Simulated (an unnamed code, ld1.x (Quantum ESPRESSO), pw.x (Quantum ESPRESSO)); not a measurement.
**Ti (Z = 22): does the RRKJ potential hold in the solid?**

ld1.x (Quantum ESPRESSO) 7.5 input, shortened:

```
&input
   title='Ti', zed=22., rel=1, dft='PBESOL', iswitch=3,
   config='[Ar] 3d2 4s1 4p1'
 /
 &inputp
   pseudotype=2, tm=.false., rho0=0.01, lloc=0,
   nlcc=.true., rcore=1.35
 /
3
4P  2  1   1.00   0.00  3.90  3.90  0.0
3D  3  2   2.00   0.00  1.70  1.70  0.0
4S  1  0   1.00   0.00  2.95  2.95  0.0
 &test
   configts(1)='3d2 4s1 4p1'
 /
```

Atomic tests: cutoffs needed: 50 Ry and 60 Ry (the cutoffs (Ry, on a coarse ladder) from which the occupation-weighted sum of valence levels, in a spherical-Bessel basis at the reference potential, stays within 10 and 1 mRy of its value at 400 Ry); ghost test: no extra level below or beside the all-electron valence levels (p, d, s, f tested) (spherical-Bessel basis up to 400 Ry, 20 bohr box); configuration tests: 1 of 7 tests not solved or not reliable.

Crystal test: sc Ti in pw.x 7.5, no spin, 13³ k-points, Fermi–Dirac smearing 0.01 Ry, cutoffs 75/300 Ry. The reference is all-electron LAPW (unnamed code) with the same functional, mesh and smearing; V0 and B0 come from Birch–Murnaghan fits to the pressures at five volumes. Errors are pseudo minus all-electron; Δ is the rms difference of the E(V) curves that follow from these fits, minima aligned, over ±6 % about the mean V0. Mesh and smearing are coarse, so the numbers serve the comparison and aren't converged zero-temperature values; the lattice is a test structure that the element need not adopt.

All-electron: a0 = 2.601 Å (V0 = 17.59 Å³/atom), B0 = 83.9 GPa.

Task: How far does the potential miss the all-electron equation of state?

Result: mean pressure error (GPa): +7.97. The pressure does not cross zero within the volumes sampled, so no fit is given. The largest radius (3.90 bohr) exceeds half the bond length (2.46 bohr), so the spheres overlap, which is one possible source of error among others. This is a poor potential for the solid. Atomic configuration tests: 1 of 7 tests not solved or not reliable.

```json
{"V (Å³/atom)": "16.796", "P all-electron (GPa)": "4.20", "P pseudo (GPa)": "13.52"}
{"V (Å³/atom)": "17.238", "P all-electron (GPa)": "1.76", "P pseudo (GPa)": "10.34"}
{"V (Å³/atom)": "17.680", "P all-electron (GPa)": "-0.42", "P pseudo (GPa)": "7.49"}
{"V (Å³/atom)": "18.122", "P all-electron (GPa)": "-2.37", "P pseudo (GPa)": "4.93"}
{"V (Å³/atom)": "18.564", "P all-electron (GPa)": "-4.12", "P pseudo (GPa)": "2.63"}
```

Task: At the middle volume, how do free energy and pressure move when the wave cutoff is lowered (ecutrho kept at four times it)?

Result:

```json
{"cutoff (Ry)": "34", "shift of F (meV/atom)": "+3767.6", "shift of P (GPa)": "-112.70"}
{"cutoff (Ry)": "45", "shift of F (meV/atom)": "+504.9", "shift of P (GPa)": "-29.41"}
{"cutoff (Ry)": "60", "shift of F (meV/atom)": "+4.8", "shift of P (GPa)": "-0.52"}
```

The run at the middle volume (84 k-points, 7 iterations) took about 8.9 s on one core of a shared host (Neoverse-V1, 32 threads, 247 GiB, load 14).
